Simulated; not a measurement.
The elements of this relaxed trial crystal are hidden behind letters.

```
lattice vectors (Å)
  -2.0361    6.2251    2.9374
   2.0361   -6.2251    2.9374
   2.0361    6.2251   -2.9374
fractional positions
X 0.7919 0.3607 0.4311
X 0.2081 0.6393 0.5689
X 0.4296 0.3607 0.0689
X 0.5704 0.6393 0.9311
Z 0.1623 0.4123 0.7500
Z 0.8377 0.5877 0.2500
```

Level of theory: DFT PBE, scalar-relativistic, plane waves, PAW. Cutoff 420 eV, Γ-centred 10×10×10 mesh (6-atom cell), Gaussian smearing of 0.10 eV, no spin polarisation.

```
Space group                                 : Imma (No. 74)
Conventional cell                           : a = 4.072 Å, b = 12.450 Å, c = 5.875 Å
Volume per atom                             : 24.82 Å³
Density                                     : 3.90 g/cm³
Formation energy                            : +0.13 eV/atom
Gap on the 10×10×10 mesh of the 6-atom cell : 0 eV (the bands overlap slightly)
```

Energies are uncorrected and count from the elements' standard states at the same level.

**Question.** X is a p-block element of period 3 and Z is a p-block element of period 5. Which elements are they?

**Answer.** X = Si, Z = Sn, so the formula is Si2Sn. Density times volume gives a mean mass of 3.90 × 24.82/1.6605 = 58.3 u per atom, and this set has 58.3 u. Among the elements that the hints allow, noble gases aside, only these give it. Around Si lie 3 Si at 2.37–2.42 Å and 1 Sn at 2.62 Å; around Sn lie 2 Si at 2.62 Å and 2 Sn at 2.79 Å.

The zero gap may come from the functional, which often closes small gaps. A later test with randomly moved atoms came back to the same energy, though modes that don't fit the test's cell weren't probed.

Of two of the runs behind this (PBE cell relaxation; inputs of 6 atoms), the shorter needed 27 s of wall time and the longer 2.6 min, on one thread of Intel Xeon Platinum 8488C (Sapphire Rapids). Launch command: `dft run input.yaml --threads 1 --pin off --max-ram 2560MiB --backend cpu --events-out ev --progress --plain --runs-dir out`. The hosts were shared, and the program was a development build.
